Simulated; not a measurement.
# Notes on Cr2Co

```
Co Cr
1.0
    -0.01954    4.39814    4.22664
     4.35542    0.13130    4.07580
     4.34701    4.23888    0.13972
Co Cr
2 4
Direct
  0.00130 0.98196 0.00610
  0.24901 0.23123 0.25818
  0.65144 0.63840 0.62379
  0.12957 0.61196 0.62023
  0.64176 0.63553 0.11668
  0.64927 0.13362 0.60913
```

Method: r2SCAN, no spin polarisation; PAW, plane waves to 500 eV, 4×4×4 Γ-centred mesh, tetrahedron occupations, atoms fixed.

Task: Which atom feels the largest force, and which way?

Result: The largest is on Cr3: 1.07 eV/Å, components (0.23, 0.59, 0.86). It makes 20° with the line to a nearest neighbour, Cr4 at 2.83 Å, pointing towards it.

Task: What does the stress say?

Result: The pressure is -32.7 GPa (compression positive), so with the atoms held at these fractions the cell would first shrink; the forces are large, so a full relaxation may end otherwise. The principal stresses -33.5, -32.5, -32.0 GPa differ, so its shape would change too.

Task: Is there a gap?

Result: It is a metal, with about 19 states/eV a cell as the mean within 0.25 eV of the Fermi level, mostly Co d (52 %) and Cr d (45 %).

Task: Describe some of the short contacts.

Result: Cr–Cr at 2.83 Å: least valence density 0.23 e/Å³ and ELF 0.40 there. Co–Cr at 3.21 Å: least valence density 0.12 e/Å³ and ELF 0.38 there. Co–Co at 3.57 Å: least valence density 0.06 e/Å³ and ELF 0.20 there. These are pseudo-fields; inside the PAW spheres they differ from the all-electron ones.

Origin: a strained cell with displaced atoms, so it need not be a known compound. Caveats: empty levels are not fully converged; no spin polarisation, so a magnetic state may lie lower; the k mesh is coarse if the cell is a metal; atoms or cell far from equilibrium; forces and stress under tetrahedra may miss the slope of the energy.

Cost: the run behind this (6 atoms in its input) took 2.5 min of wall time on 2 threads (processor not recorded). The program was a development build.
